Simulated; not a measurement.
Method: DFT PBE, scalar-relativistic, plane waves, PAW, and for the lanthanide a 4f-in-core norm-conserving potential. All cells share a 660 eV cutoff and Γ-centred k meshes spaced at most about 0.3 Å⁻¹ (about 0.25 or finer for metals, 2π included). No spin polarisation.

All energies are static (0 K, no zero-point motion).

Compare these two cells of Pr₂F₃, each relaxed at this level.

1.

Space group P4/mmm (No. 123). a = 3.391 Å, b = 3.391 Å, c = 7.783 Å, α = 90.00°, β = 90.00°, γ = 90.00°
| atom | site | symmetry | x | y | z |
| --- | --- | --- | --- | --- | --- |
| Pr | 2h | 4mm | 0.5000 | 0.5000 | 0.2223 |
| F | 2g | 4mm | 0.0000 | 0.0000 | 0.3239 |
| F | 1a | 4/mmm | 0.0000 | 0.0000 | 0.0000 |

2.

Space group P-4m2 (No. 115). a = 3.786 Å, b = 3.786 Å, c = 6.434 Å, α = 90.00°, β = 90.00°, γ = 90.00°
```csv
atom,site,symmetry,x,y,z
Pr,2g,2mm.,0.5000,0.0000,0.2383
F,2g,2mm.,0.0000,0.5000,0.3825
F,1b,-4m2,0.5000,0.5000,0.0000
```

**Question.** Which form is favoured at zero pressure, and by what margin per atom?

**Answer.** Cell 2 is lower, by 300 meV/atom. Cell 1 has space group P4/mmm (No. 123), 17.9 Å³/atom and no gap on its mesh; cell 2 has space group P-4m2 (No. 115), 18.4 Å³/atom and no gap. Counting F atoms around Pr (those within 1.25 times the shortest such distance or 1.15 times the sum of covalent radii, 1.27 where that leaves under three; a plus sign parts nearer from farther groups), cell 1 has Pr 4+4 and cell 2 has Pr 3+4. Both come from invented guesses.

In P4/mmm, P-4m2 an odd number of valence electrons (the lanthanide is held trivalent, its 4f shell in the core) allows no gap without spin; another valence of the lanthanide, a larger cell or a magnetic state could open one. A magnetic state wasn't ruled out in cells without spin, among them P4/mmm, P-4m2. Cells relaxed within their symmetry can be saddle points.

The lanthanide is trivalent by construction, without f bands, f moments or other valences.
